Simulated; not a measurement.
# Co, bcc: geometry optimisation

The calculation used DFT, PBE, plane waves (420 eV) with PAW, scalar-relativistic.

k-point mesh 16×16×16, Fermi-Dirac smearing 0.05 eV, starting moments 1.70 μB. Cell and atoms relax.

Starting structure:

```yaml
crystal:
  lattice:
    - [-1.4041371717, 1.4041371717, 1.4041371717]
    - [1.4041371717, -1.4041371717, 1.4041371717]
    - [1.4041371717, 1.4041371717, -1.4041371717]
  atoms:
    - { symbol: Co, position: [0.0, 0.0, 0.0], spin: 1.7 }
hamiltonian:
  xc: pbe
  pseudopotentials:
    kind: paw
    paw:
      Co: "pseudopotentials/Co.paw"
basis:
  ecutwfc: 420
  fft_grid_basis: typed
kpoints:
  mp_grid: { grid: [16, 16, 16], shift: [0, 0, 0] }
magnetization:
  spin_polarized: true
scf:
  occupations: { method: fermi_dirac, width: 0.05 }
relax:
  max_steps: 60
  f_tol: 0.01
  cell: {}
```

What cell does the relaxation end in?

Im-3m (spin ignored) with a = 2.812 Å; 11.11 Å³ per atom against 11.07 at the start (0.4 %).

How much energy does the relaxation gain?

0.1 meV per atom.

Which magnetic state does it end in?

ferromagnetic, net 1.78 μB per atom; moments 1.84 μB.

The PBE relaxation behind this took 23 s of wall time on one thread of Intel Xeon Platinum 8259CL (Skylake/Cascade Lake). Command: `dft run input.yaml --threads 1 --pin off --max-ram 3584MiB --backend cpu --events-out ev --progress --plain --runs-dir out`. The host was shared with other jobs. The program was a development build.
